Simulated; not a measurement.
All numbers below come from DFT PBE, scalar-relativistic, plane waves, PAW. Cutoff 420 eV, Γ-centred meshes of about 0.25 Å⁻¹ or finer for metals and 0.3 Å⁻¹ for insulators (2π included), Gaussian smearing. No spin polarisation.

These are static total energies at zero pressure.

Compare these two cells of GaAg2SbS, each relaxed at this level.

A.

```
Ga Ag Sb S
1.0
     3.52516    0.00000    0.00000
    -1.76258    3.05287    0.00000
     0.00000    0.00000    9.77763
Ga Ag Sb S
1 2 1 1
Direct
  0.00000 0.00000 0.57026
  0.33333 0.66667 0.77897
  0.00000 0.00000 0.21768
  0.66667 0.33333 0.00448
  0.33333 0.66667 0.42862
```

B.

```
Ga Ag Sb S
1.0
     3.72860    0.00000    0.00000
     0.00000    3.72860    0.00000
     0.00000    0.00000    7.99459
Ga Ag Sb S
1 2 1 1
Direct
  0.50000 0.50000 0.00000
  0.00000 0.00000 0.67977
  0.00000 0.00000 0.32023
  0.50000 0.50000 0.50000
  0.00000 0.00000 0.00000
```

**Question.** Which is lower in energy, and by how much?

**Answer.** A is lower, by 46 meV/atom. A has space group P3m1 (No. 156), 21.0 Å³/atom and no gap on its mesh; B has space group P4/mmm (No. 123), 22.2 Å³/atom and no gap. Counting S or Sb atoms around Ag and Ga (for each partner element, those within 1.25 times its shortest distance or 1.15 times the sum of covalent radii, where it is the nearest in units of that sum or under 1.3; a slash parts the counts of unlike sites), A has Ga 3, Ag 3/6 and B has Ga 4, Ag 5. The denser one is the lower, and pressure would at first widen the difference. In A, around Ga lie 3 S at 2.46 Å, 3 Ag at 2.88 Å and 1 Ag at 3.45 Å; Ag on its first site has 3 Ga at 2.88 Å, 3 Sb at 3.00 Å, 1 S at 3.43 Å and 6 Ag at 3.53 Å; Sb is surrounded by 6 Ag at 2.91–3.00 Å and 6 Sb at 3.53 Å; S has 3 Ga at 2.46 Å, 3 Ag at 2.90 Å and 1 Ag at 3.43 Å; 1 more site not described. In B, Ga has 4 S at 2.64 Å; around Ag lie 1 S at 2.56 Å, 1 Ag at 2.87 Å and 4 Sb at 3.00 Å; Sb has 8 Ag at 3.00 Å; around S lie 2 Ag at 2.56 Å and 4 Ga at 2.64 Å. Both come from trial cells of a structure search, whose lowest cell (Cm, 22.2 Å³/atom) lies 29 meV/atom below the lower of the two.

These runs have no spin–orbit coupling, which can matter for Sb. Trial moments fell under 0.15 μB along the way in P3m1 and P4/mmm; another start might hold them. Cells relaxed within their symmetry can be saddle points. Some structure types and database cells were kept out of the candidates from the start, so a known form may be missing.

Wall times with 5 atoms in the input, where recorded: PBE single point (4 runs), 18 to 20 s each; PBE cell relaxation (3 runs), 77 s to 5.5 min each. They ran on one thread of Intel Xeon Platinum 8375C (Ice Lake). Launch command: `dft run input.yaml --threads 1 --pin off --max-ram 2560MiB --backend cpu --events-out ev --progress --plain --runs-dir out`. This isn't a like-for-like benchmark. The hosts were shared, and the program was a development build.
